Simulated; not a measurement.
# HfS2: the cell at several levels of theory, part 2 of 2

The system is HfS2 (1T monolayer), a generated structure that needn't be the ground state.

Plane waves.

## Step 4: PBEsol: cell and atoms

It starts from the cell of step 2.

input.yaml reads:

```yaml
crystal:
  lattice:
    - [3.6555954087, 0.0, 0.0]
    - [-1.8277977044, 3.1658384899, 0.0]
    - [0.0, 0.0, 30.4302746848]
  atoms:
    - { symbol: Hf, position: [0.0, 0.0, 0.2957580927] }
    - { symbol: S, position: [0.3333333333, 0.6666666667, 0.3432066289] }
    - { symbol: S, position: [0.6666666667, 0.3333333333, 0.2483095564] }
  periodic: [true, true, false]
kpoints:
  mp_grid: { grid: [12, 12, 1] }
hamiltonian:
  xc: pbesol
scf:
  occupations: { method: fermi_dirac, width: 0.02 }
relax:
  f_tol: 0.005
  cell: {}
```

Log:

```text
Engine: dft, x86_64-unknown-linux-gnu
Pseudopotentials: kind: paw
Pseudopotential: Hf, paw, valence charge 26, recommended cutoff 420 eV (normal), Hf.paw
Pseudopotential: S, paw, valence charge 6, recommended cutoff 420 eV (normal), S.paw
Functional definition: PBEsol
  exchange = pbesol_x
  correlation = pbesol_c
Crystal: 3 atoms, lattice volume = 352.170 Å³
Basis set: ecut = 420 eV, 6785 PW (Γ), exchange–correlation on 50×50×432 points (8 copies of the dense FFT grid, shifted against one another)
Bands: 23, of which v1, the nominal top of the filled ones, is band 19 counted from 1 (18 counted from 0)
Symmetry: 12 space group operations
Space group: P-3m1 (ITA 164), of the structure as read, at distance tolerance 7.1e-5 Å
k-points: 19 of 144
Non-local potential: Hf, projectors of the file, l = 0: 3, l = 1: 2, l = 2: 2, l = 3: 3
Non-local potential: S, projectors of the file, l = 0: 2, l = 1: 2, l = 2: 2
PAW form: soft (Blöchl's): semilocal exchange-correlation on the pseudo side does not see the compensation charge
PAW frozen core: Hf, regenerated for the run's functional, and the local potential with it (the file was generated under x = pbe(κ = 0.804, μ = 0.2195149727645171), c = pbe(β = 0.06672455060314922))
PAW frozen core: S, regenerated for the run's functional, and the local potential with it (the file was generated under x = pbe(κ = 0.804, μ = 0.2195149727645171), c = pbe(β = 0.06672455060314922))
PAW one-centre angular grid: Hf, 590 points (default); XC on 64 Gauss nodes
PAW one-centre angular grid: S, 110 points (default); XC on 64 Gauss nodes
Initial density: superposition of atomic densities (neutral atoms: chi_scale 0, normalization atom), corrected by the library's trained network
Initial wavefunctions: pseudopotential atomic-orbital guess
Functional: x = pbesol(κ = 0.804, μ = 0.12345679012345678), c = pbesol(β = 0.046)
SCF iter   1: F=—  HF=-17372.521973 eV  |F-HF|=—  |Δ(HF+E_count)|=         —  Δρ=2.56e-3  dr2=4.57e-2  ethr=1.77e-3  ⟨swp⟩=14.2  Hψ=3265  notcnv=0
preconditioner: auto → Resta (q_TF=auto, 1.882 Å⁻¹)  ε∞=1.9  [insulator: Δε(μ)=1.127 eV  Ē_g=11.585 eV  σ=0.020 eV  W_gap=1.00  n_scr=18 (ndim 8)  ℏωp=10.8 eV  f_vac=0.788  D(μ)=0.00/eV (n_scr^D=0)  ε∞_Penn≈1.9  vacuum switching on, ρ_ref=9.7e-3 e/Å³]
SCF iter   2: F=—  HF=-17372.515524 eV  |F-HF|=—  |Δ(HF+E_count)|=   6.45e-3  Δρ=8.86e-4  dr2=8.30e-3  ethr=1.20e-4  ⟨swp⟩=4.2  Hψ=1228  notcnv=0
SCF iter   3: F=—  HF=-17372.514056 eV  |F-HF|=—  |Δ(HF+E_count)|=   1.47e-3  Δρ=4.17e-4  dr2=4.62e-4  ethr=2.18e-5  ⟨swp⟩=3.3  Hψ=1013  notcnv=0
SCF iter   4: F=—  HF=-17372.514477 eV  |F-HF|=—  |Δ(HF+E_count)|=   4.22e-4  Δρ=1.54e-4  dr2=5.04e-5  ethr=1.21e-6  ⟨swp⟩=3.1  Hψ=1024  notcnv=0
SCF iter   5: F=—  HF=-17372.514754 eV  |F-HF|=—  |Δ(HF+E_count)|=   2.77e-4  Δρ=3.48e-5  dr2=3.79e-6  ethr=1.33e-7  ⟨swp⟩=3.1  Hψ=1046  notcnv=0
SCF iter   6: F=—  HF=-17372.514750 eV  |F-HF|=—  |Δ(HF+E_count)|=   4.54e-6  Δρ=1.06e-5  dr2=2.84e-7  ethr=9.98e-9  ⟨swp⟩=3.1  Hψ=1044  notcnv=0
SCF iter   7: F=-17372.514750 eV  HF=-17372.514750 eV  |F-HF|=5.52e-8  |Δ(HF+E_count)|=   2.04e-7  Δρ=3.55e-6  dr2=3.92e-8  ethr=2.63e-10  ⟨swp⟩=7.3  Hψ=2340  notcnv=0
SCF 1 converged in 7 iterations: F = -17372.514750 eV  dr2 = 3.92e-8
relax step   1: F+E_penalty+E_count = -17372.51475007 eV  Δ(F+E_penalty+E_count) = +0.000e0 eV  max|allowed force component| = 2.895e-1 eV/Å  Δτ_max = 0.0000 Å  P = -2.169 N/m  Ω = 352.170 Å³  fix = [c, alpha, beta]  reactions: c +0.000 N/m  (7 SCF iters, dr2 threshold 1.00e-7 eV, accepted)
Crystal: 3 atoms, lattice volume = 342.451 Å³
Basis set: ecut = 420 eV, 6569 PW (Γ), exchange–correlation on 50×50×432 points (8 copies of the dense FFT grid, shifted against one another)
Initial density: handed on by an earlier stage of this run
Initial wavefunctions: those handed on with the density
iter 1 solved again at ethr=7.46e-5 eV; its pass at ethr=3.10e-3 eV (dr2=2.83e-2 eV) is discarded
SCF iter   1: F=—  HF=-17372.540329 eV  |F-HF|=—  |Δ(HF+E_count)|=         —  Δρ=1.36e-3  dr2=2.96e-2  ethr=7.46e-5  ⟨swp⟩=2.6  Hψ=3664  notcnv=0
preconditioner: auto → Resta (q_TF=auto, 1.891 Å⁻¹)  ε∞=1.9  [insulator: Δε(μ)=1.163 eV  Ē_g=11.685 eV  σ=0.020 eV  W_gap=1.00  n_scr=18 (ndim 8)  ℏωp=11.0 eV  f_vac=0.788  D(μ)=0.00/eV (n_scr^D=0)  ε∞_Penn≈1.9  vacuum switching on, ρ_ref=9.9e-3 e/Å³]
SCF iter   2: F=—  HF=-17372.534944 eV  |F-HF|=—  |Δ(HF+E_count)|=   5.39e-3  Δρ=7.18e-4  dr2=4.84e-3  ethr=7.46e-5  ⟨swp⟩=3.5  Hψ=726  notcnv=0
SCF iter   3: F=—  HF=-17372.533949 eV  |F-HF|=—  |Δ(HF+E_count)|=   9.94e-4  Δρ=1.92e-4  dr2=1.75e-4  ethr=1.27e-5  ⟨swp⟩=2.3  Hψ=660  notcnv=0
SCF iter   4: F=—  HF=-17372.534135 eV  |F-HF|=—  |Δ(HF+E_count)|=   1.86e-4  Δρ=8.62e-5  dr2=3.90e-5  ethr=4.60e-7  ⟨swp⟩=3.0  Hψ=949  notcnv=0
SCF iter   5: F=—  HF=-17372.534128 eV  |F-HF|=—  |Δ(HF+E_count)|=   7.64e-6  Δρ=3.37e-5  dr2=3.17e-6  ethr=1.03e-7  ⟨swp⟩=2.9  Hψ=918  notcnv=0
SCF iter   6: F=—  HF=-17372.534126 eV  |F-HF|=—  |Δ(HF+E_count)|=   2.24e-6  Δρ=1.36e-5  dr2=7.80e-7  ethr=8.33e-9  ⟨swp⟩=2.9  Hψ=1019  notcnv=0
SCF iter   7: F=-17372.534126 eV  HF=-17372.534126 eV  |F-HF|=4.71e-8  |Δ(HF+E_count)|=   1.06e-7  Δρ=3.43e-6  dr2=4.48e-8  ethr=7.89e-10  ⟨swp⟩=7.0  Hψ=2401  notcnv=0
SCF 2 converged in 7 iterations: F = -17372.534126 eV  dr2 = 4.48e-8
relax step   2: F+E_penalty+E_count = -17372.53412559 eV  Δ(F+E_penalty+E_count) = -1.938e-2 eV  max|allowed force component| = 2.620e-1 eV/Å  Δτ_max = 0.0231 Å  P = +0.417 N/m  Ω = 342.451 Å³  energy of the carried Pulay correction = +2.568e-4 eV  fix = [c, alpha, beta]  reactions: c +0.000 N/m  (7 SCF iters, dr2 threshold 3.00e-7 eV, accepted)
Crystal: 3 atoms, lattice volume = 339.240 Å³
Basis set: ecut = 420 eV, 6467 PW (Γ), exchange–correlation on 50×50×432 points (8 copies of the dense FFT grid, shifted against one another)
iter 1 solved again at ethr=1.20e-5 eV; its pass at ethr=3.10e-3 eV (dr2=4.57e-3 eV) is discarded
SCF iter   1: F=—  HF=-17372.540306 eV  |F-HF|=—  |Δ(HF+E_count)|=         —  Δρ=7.49e-4  dr2=4.82e-3  ethr=1.20e-5  ⟨swp⟩=3.4  Hψ=3513  notcnv=0
preconditioner: auto → Resta (q_TF=auto, 1.894 Å⁻¹)  ε∞=1.9  [insulator: Δε(μ)=1.073 eV  Ē_g=11.669 eV  σ=0.020 eV  W_gap=1.00  n_scr=18 (ndim 8)  ℏωp=11.0 eV  f_vac=0.787  D(μ)=0.00/eV (n_scr^D=0)  ε∞_Penn≈1.9  vacuum switching on, ρ_ref=9.9e-3 e/Å³]
SCF iter   2: F=—  HF=-17372.539466 eV  |F-HF|=—  |Δ(HF+E_count)|=   8.40e-4  Δρ=3.69e-4  dr2=1.05e-3  ethr=1.20e-5  ⟨swp⟩=3.1  Hψ=818  notcnv=0
SCF iter   3: F=—  HF=-17372.539277 eV  |F-HF|=—  |Δ(HF+E_count)|=   1.89e-4  Δρ=1.88e-4  dr2=1.29e-4  ethr=2.75e-6  ⟨swp⟩=2.9  Hψ=708  notcnv=0
SCF iter   4: F=—  HF=-17372.539396 eV  |F-HF|=—  |Δ(HF+E_count)|=   1.19e-4  Δρ=4.40e-5  dr2=6.63e-6  ethr=3.39e-7  ⟨swp⟩=3.5  Hψ=1051  notcnv=0
SCF iter   5: F=—  HF=-17372.539396 eV  |F-HF|=—  |Δ(HF+E_count)|=   2.49e-7  Δρ=1.04e-5  dr2=5.77e-7  ethr=1.75e-8  ⟨swp⟩=3.1  Hψ=952  notcnv=0
SCF iter   6: F=-17372.539396 eV  HF=-17372.539396 eV  |F-HF|=5.82e-8  |Δ(HF+E_count)|=   4.49e-7  Δρ=3.32e-6  dr2=5.66e-8  ethr=7.89e-10  ⟨swp⟩=6.9  Hψ=2373  notcnv=0
SCF 3 converged in 6 iterations: F = -17372.539396 eV  dr2 = 5.66e-8
relax step   3: F+E_penalty+E_count = -17372.53939587 eV  Δ(F+E_penalty+E_count) = -5.270e-3 eV  max|allowed force component| = 6.128e-2 eV/Å  Δτ_max = 0.0341 Å  P = +0.105 N/m  Ω = 339.240 Å³  energy of the carried Pulay correction = +3.433e-4 eV  fix = [c, alpha, beta]  reactions: c +0.000 N/m  (6 SCF iters, dr2 threshold 3.00e-7 eV, accepted)
Crystal: 3 atoms, lattice volume = 341.035 Å³
Basis set: ecut = 420 eV, 6545 PW (Γ), exchange–correlation on 50×50×432 points (8 copies of the dense FFT grid, shifted against one another)
iter 1 solved again at ethr=4.77e-7 eV; its pass at ethr=3.10e-3 eV (dr2=1.81e-4 eV) is discarded
SCF iter   1: F=—  HF=-17372.540122 eV  |F-HF|=—  |Δ(HF+E_count)|=         —  Δρ=1.94e-4  dr2=1.67e-4  ethr=4.77e-7  ⟨swp⟩=4.6  Hψ=3816  notcnv=0
preconditioner: auto → Resta (q_TF=auto, 1.893 Å⁻¹)  ε∞=1.9  [insulator: Δε(μ)=1.098 eV  Ē_g=11.668 eV  σ=0.020 eV  W_gap=1.00  n_scr=18 (ndim 8)  ℏωp=11.0 eV  f_vac=0.788  D(μ)=0.00/eV (n_scr^D=0)  ε∞_Penn≈1.9  vacuum switching on, ρ_ref=9.9e-3 e/Å³]
SCF iter   2: F=—  HF=-17372.540092 eV  |F-HF|=—  |Δ(HF+E_count)|=   2.98e-5  Δρ=9.15e-5  dr2=3.83e-5  ethr=4.40e-7  ⟨swp⟩=2.9  Hψ=677  notcnv=0
SCF iter   3: F=—  HF=-17372.540085 eV  |F-HF|=—  |Δ(HF+E_count)|=   7.48e-6  Δρ=4.45e-5  dr2=1.10e-5  ethr=1.01e-7  ⟨swp⟩=3.1  Hψ=808  notcnv=0
SCF iter   4: F=—  HF=-17372.540083 eV  |F-HF|=—  |Δ(HF+E_count)|=   1.92e-6  Δρ=9.31e-6  dr2=2.59e-7  ethr=2.88e-8  ⟨swp⟩=3.5  Hψ=1009  notcnv=0
SCF iter   5: F=-17372.540083 eV  HF=-17372.540083 eV  |F-HF|=3.54e-8  |Δ(HF+E_count)|=   9.03e-8  Δρ=2.79e-6  dr2=2.59e-8  ethr=6.18e-10  ⟨swp⟩=6.6  Hψ=2193  notcnv=0
SCF 4 converged in 5 iterations: F = -17372.540083 eV  dr2 = 2.59e-8
relax step   4: F+E_penalty+E_count = -17372.54008282 eV  Δ(F+E_penalty+E_count) = -6.869e-4 eV  max|allowed force component| = 1.932e-4 eV/Å  Δτ_max = 0.0093 Å  P = -0.013 N/m  Ω = 341.035 Å³  energy of the carried Pulay correction = +2.949e-4 eV  fix = [c, alpha, beta]  reactions: c -0.000 N/m  (5 SCF iters, dr2 threshold 2.35e-7 eV, accepted)
Initial wavefunctions: pseudopotential atomic-orbital guess (no wavefunctions were taken with the density)
iter 1 solved again at ethr=4.54e-7 eV; its pass at ethr=3.10e-3 eV (dr2=1.73e-4 eV) is discarded
SCF iter   1: F=—  HF=-17372.539561 eV  |F-HF|=—  |Δ(HF+E_count)|=         —  Δρ=1.24e-5  dr2=9.49e-8  ethr=4.54e-7  ⟨swp⟩=5.3  Hψ=5316  notcnv=0
eigensolver tolerance schedule: the retry pair's looser diagonalisation over-reported the residual by 1819.03 of it (diagonalisation noise at 0.36 of the residual, at the tolerance the schedule requests for it); recorded, not acted on — ethr = c·dr2/N_el stays at c = 1.0e-1
preconditioner: auto → Resta (q_TF=auto, 1.893 Å⁻¹)  ε∞=1.9  [insulator: Δε(μ)=1.102 eV  Ē_g=11.668 eV  σ=0.020 eV  W_gap=1.00  n_scr=18 (ndim 8)  ℏωp=11.0 eV  f_vac=0.788  D(μ)=0.00/eV (n_scr^D=0)  ε∞_Penn≈1.9  vacuum switching on, ρ_ref=9.9e-3 e/Å³]
SCF iter   2: F=—  HF=-17372.539790 eV  |F-HF|=—  |Δ(HF+E_count)|=   2.29e-4  Δρ=8.67e-6  dr2=1.26e-7  ethr=2.50e-10  ⟨swp⟩=5.2  Hψ=1609  notcnv=0
SCF iter   3: F=—  HF=-17372.539790 eV  |F-HF|=—  |Δ(HF+E_count)|=   1.82e-8  Δρ=4.10e-6  dr2=2.11e-8  ethr=2.50e-10  ⟨swp⟩=2.9  Hψ=929  notcnv=0
SCF iter   4: F=—  HF=-17372.539790 eV  |F-HF|=—  |Δ(HF+E_count)|=   5.94e-9  Δρ=1.75e-6  dr2=9.60e-9  ethr=5.55e-11  ⟨swp⟩=3.2  Hψ=885  notcnv=0
SCF iter   5: F=—  HF=-17372.539790 eV  |F-HF|=—  |Δ(HF+E_count)|=  6.66e-10  Δρ=4.80e-7  dr2=3.77e-10  ethr=2.53e-11  ⟨swp⟩=2.9  Hψ=740  notcnv=0
SCF iter   6: F=—  HF=-17372.539790 eV  |F-HF|=—  |Δ(HF+E_count)|=  3.38e-10  Δρ=1.05e-7  dr2=4.50e-11  ethr=1.00e-12  ⟨swp⟩=3.3  Hψ=1024  notcnv=0
SCF iter   7: F=-17372.539790 eV  HF=-17372.539790 eV  |F-HF|=1.82e-11  |Δ(HF+E_count)|=  6.91e-11  Δρ=2.45e-8  dr2=1.50e-12  ethr=1.00e-12  ⟨swp⟩=11.3  Hψ=3636  notcnv=0
SCF 5 converged in 7 iterations: F = -17372.539790 eV  dr2 = 1.50e-12
relax step   5: F+E_penalty+E_count = -17372.53979007 eV  Δ(F+E_penalty+E_count) = +2.927e-4 eV  max|allowed force component| = 3.427e-4 eV/Å  Δτ_max = 0.0000 Å  P = -0.013 N/m  Ω = 341.035 Å³  fix = [c, alpha, beta]  reactions: c -0.000 N/m  stress off target by 1.31e-2 N/m on what of the cell is left free  SCF on the basis re-selected at this cell (its energy is not comparable with the rows above)  (7 SCF iters)
basis re-selected at this cell: Δ(F+E_penalty+E_count) = +2.927e-4 eV, ΔP = -0.000 N/m vs the last step (what re-selecting the basis moved, of the pressure what is left beyond the Pulay correction that the steps carried, after the strain that the cell walked since its last selection, with what the two solves' SCF thresholds leave and, on support functions, any second-order correction that the steps lacked; it is no measure of the basis error at this ecutwfc). This SCF's stress stands 1.31e-2 N/m from its target on what of the cell is left free (relax.cell.stress_2d_tol is 5.00e-2 N/m) and its largest allowed force component is 3.43e-4 eV/Å (relax.f_tol is 5.00e-3 eV/Å): within both
SCF converged after 7 iterations
Free energy (F): -17372.539790 eV
Harris-Foulkes:  -17372.539790 eV  (|F-HF|=1.82e-11)
Internal energy: -17372.539790 eV  (E = F + TS)
E sigma→0 (E₀):  -17372.539790 eV
Fermi energy:    -5.750668 eV
--- Per-component energies (eV) ---
  E_band       = -787.602806
  E_kinetic    = 634.883590
  E_local      = -82255.202249  (includes V_loc(G=0)·N_el)
  E_nonlocal   = -1180.781246
  E_hartree    = 40521.066445
  E_xc         = -489.577651
  E_vxc        = -440.147806  (∫ρ·V_xc dr)
  E_paw        = -7974.934021  (= ΣΔE_a)
  E_vpaw       = 1411.511804  (= ΣTr[D̂ρ^β])
  E_aug_tail   = 0.000002  (compensation charges beyond the density's cutoff)
  E_ewald      = 33370.630351
  E_core_change = 1.374990  (= ΣΔE_core)
  E_smearing   = -0.000000  (= −TS)
  E_closure    = 0.000000  (closes the sum)
  Σ components = -17372.539790   (vs F -17372.539790, Δ=0.00e0)
--- Forces (eV/Å), atoms counted from 1 ---
  atom   1  Hf     0.00000000     0.00000000     0.00000000
  atom   2  S     -0.00000000    -0.00000000     0.00034267
  atom   3  S      0.00000000     0.00000000    -0.00034267
  max |Σ_I F_I| component: 1.68e-29 eV/Å
--- 2D stress c σ (N/m, compression-positive) ---
       -0.013101       0.000000      -0.000000
        0.000000      -0.013101       0.000000
       -0.000000       0.000000      -0.000000
  P = ½ c Tr σ = -0.0131 N/m
--- Band table (eV; the first three rows and the last of 19) ---
  k-point 0: bands = ["-68.1344", "-36.8410", "-36.7206", "-36.7206", "-19.2924", "-18.3358", "-18.0989", "-18.0787", "-18.0787", "-18.0686", "-18.0686", "-18.0570", "-17.5692", "-10.5549", "-9.0098", "-9.0098", "-7.2747", "-6.2959", "-6.2959", "-4.3316", "-4.3316", "-3.5947", "-0.9667"]
  k-point 1: bands = ["-68.1339", "-36.8381", "-36.7356", "-36.7240", "-19.2108", "-18.3284", "-18.0981", "-18.0777", "-18.0752", "-18.0695", "-18.0688", "-18.0587", "-17.5809", "-10.4608", "-9.2029", "-8.9649", "-7.0920", "-6.8405", "-6.5148", "-4.3029", "-4.0600", "-3.4265", "-1.0597"]
  k-point 2: bands = ["-68.1325", "-36.8302", "-36.7762", "-36.7331", "-18.9847", "-18.3065", "-18.0959", "-18.0750", "-18.0725", "-18.0696", "-18.0632", "-18.0603", "-17.6140", "-10.2074", "-9.5400", "-8.8556", "-7.8887", "-6.9189", "-6.8471", "-4.4765", "-3.5152", "-3.0461", "-1.4256"]
  k-point 18: bands = ["-68.1259", "-36.8717", "-36.8717", "-36.7919", "-18.1998", "-18.1998", "-18.0860", "-18.0853", "-18.0774", "-18.0774", "-18.0619", "-17.6107", "-17.6107", "-10.1741", "-9.8948", "-9.8948", "-8.2612", "-8.2612", "-8.1801", "-3.5598", "-2.7130", "-2.7130", "-0.3473"]
--- Relaxed structure (4 steps of the walk, 4 accepted, 1 SCFs on fresh bases) ---
  F+E_penalty+E_count = -17372.53979007 eV   max|allowed force component| = 3.427e-4 eV/Å   (the final SCF, on the basis selected at the relaxed cell)
  cell:  # Å, volume = 341.0348 Å³
    - [3.5973366386606744, 2.8407353175334284e-11, -4.024884890413519e-131]
    - [-1.7986683193549389, 3.1153849150304618, 1.1401804870593957e-129]
    - [-3.3504351310164118e-130, 1.0766062057899886e-128, 30.4302746848]
  atoms:
    - { symbol: Hf, position: [-5.780653757205728e-35, 5.270665303933491e-46, 0.29575809266666664] }
    - { symbol: S, position: [0.3333333333333333, 0.6666666666666667, 0.3432631102388674] }
    - { symbol: S, position: [0.6666666666666667, 0.3333333333333334, 0.2482530750944659] }
```

Wall time 12 s (1 × GPU with 2 threads of an x86-64 CPU, shared host); peak host memory 1.2 GiB.

Ionic steps:

```csv
step,energy change (meV/atom),largest force (eV/Å)
1,0.0,0.2895
2,-6.5,0.2620
3,-8.2,0.0613
4,-8.4,0.0002
5,-8.3,0.0003
```

The table lists every geometry solved, with passes on a fresh basis, whose energies don't compare exactly with the rows above.

```
                       before  after    change
                a (Å)   3.656  3.597   -1.59 %
       area (Å²/atom)   3.858  3.736   -3.16 %
shortest distance (Å)   2.557  2.530   -1.04 %
        thickness (Å)   2.888  2.891  +0.003 Å
```

## Step 5: LDA: cell and atoms

It starts from the cell of step 2.

input.yaml: that of step 4 with these lines changed.

```diff
@@ -13,3 +13,3 @@
 hamiltonian:
-  xc: pbesol
+  xc: lda
 scf:
```

Log, cut to the lines that bear on the results:

```text
[...]
[... 3 set-up lines as earlier in the session ...]
Functional definition: SPW92
[...]
Crystal: 3 atoms, lattice volume = 352.170 Å³
Basis set: ecut = 420 eV, 6785 PW (Γ)
Bands: 23, of which v1, the nominal top of the filled ones, is band 19 counted from 1 (18 counted from 0)
[...]
    - [3.564603241777505, 2.814886262989914e-11, 1.6401822886291871e-130]
    - [-1.7823016209131304, 3.087036961777608, 1.1556823106453902e-130]
    - [1.3653370243526988e-129, 1.8991281185568457e-129, 30.4302746848]
  atoms:
    - { symbol: Hf, position: [-1.1642634731879888e-35, 1.7574483458030799e-34, 0.29575809266666664] }
    - { symbol: S, position: [0.33333333333333326, 0.6666666666666666, 0.3430125095197869] }
    - { symbol: S, position: [0.6666666666666665, 0.33333333333333337, 0.24850367581354643] }
```

Wall time 10 s (1 × GPU with 2 threads of an x86-64 CPU, shared host); peak host memory 1.2 GiB.

Step by step:

```csv
step,energy change (meV/atom),largest force (eV/Å)
1,0.0,0.5572
2,-14.7,0.5735
3,-23.6,0.0489
4,-23.7,0.0002
5,-23.6,0.0007
```

The table lists every geometry solved, with passes on a fresh basis, whose energies don't compare exactly with the rows above.

|  | before | after | change |
| --- | --- | --- | --- |
| a (Å) | 3.656 | 3.565 | -2.49 % |
| area (Å²/atom) | 3.858 | 3.668 | -4.92 % |
| shortest distance (Å) | 2.557 | 2.511 | -1.82 % |
| thickness (Å) | 2.888 | 2.876 | -0.012 Å |

## Step 6: HSE06: cell and atoms

The cell of step 3 is the starting point.

input.yaml reads:

```yaml
crystal:
  lattice:
    - [3.6489764716, 0.0, 0.0]
    - [-1.8244882358, 3.1601063222, 0.0]
    - [0.0, 0.0, 30.4302746848]
  atoms:
    - { symbol: Hf, position: [0.0, 0.0, 0.2957580927] }
    - { symbol: S, position: [0.3333333333, 0.6666666667, 0.3428010837] }
    - { symbol: S, position: [0.6666666667, 0.3333333333, 0.2487151017] }
  periodic: [true, true, false]
kpoints:
  mp_grid: { grid: [6, 6, 1] }
hamiltonian:
  xc: hse06
scf:
  occupations: { method: fermi_dirac, width: 0.02 }
relax:
  f_tol: 0.005
  cell: {}
```

Log, cut to the lines that bear on the results:

```text
[...]
[... 3 set-up lines as earlier in the session ...]
Functional definition: HSE06
[...]
Crystal: 3 atoms, lattice volume = 350.896 Å³
Basis set: ecut = 420 eV, 6785 PW (Γ), exchange–correlation on 50×50×432 points (8 copies of the dense FFT grid, shifted against one another)
[...]
  cell:  # Å, volume = 351.4524 Å³
    - [3.651867599647189, 0.0, -7.24113214226354e-129]
    - [-1.8259337998235945, 3.1626101125517656, -1.626007540679032e-130]
    - [-6.038669797780265e-128, -3.643004188187804e-128, 30.4302746848]
  atoms:
    - { symbol: Hf, position: [1.4432032469064244e-36, 0.0, 0.2957580927] }
    - { symbol: S, position: [0.33333333333333326, 0.6666666666666665, 0.3427959164447328] }
    - { symbol: S, position: [0.6666666666666666, 0.33333333333333326, 0.2487202689552672] }
```

Wall time 1.9 min (1 × GPU with 2 threads of an x86-64 CPU, shared host); peak host memory 3.4 GiB.

The steps:

```csv
step,energy change (meV/atom),largest force (eV/Å)
1,0.0,0.0162
2,0.0,0.0156
3,0.0,0.0019
4,0.0,0.0019
```

The table lists every geometry solved, with passes on a fresh basis, whose energies don't compare exactly with the rows above.

|  | before | after | change |
| --- | --- | --- | --- |
| a (Å) | 3.649 | 3.652 | +0.08 % |
| area (Å²/atom) | 3.844 | 3.850 | +0.16 % |
| shortest distance (Å) | 2.547 | 2.548 | +0.05 % |
| thickness (Å) | 2.863 | 2.863 | -0.000 Å |

## Step 7: The cells side by side

The summary covers parts 1 to 2.

| level | a (Å) | area (Å²/atom) | SCF geometries |
| --- | --- | --- | --- |
| PBE | 3.656 | 3.858 | 9 |
| r2SCAN | 3.649 | 3.844 | 5 |
| PBEsol | 3.597 | 3.736 | 5 |
| LDA | 3.565 | 3.668 | 5 |
| HSE06 | 3.652 | 3.850 | 4 |

What this shows: The first relaxation changed the area by -19.7 % from the start. The area runs from LDA (least) to PBE (most), a spread of 5.2 %, or 2.6 % in length if all axes shared it alike. The meshes differ: PBE 6×6×1, r2SCAN 12×12×1, PBEsol 12×12×1, LDA 12×12×1, HSE06 6×6×1.
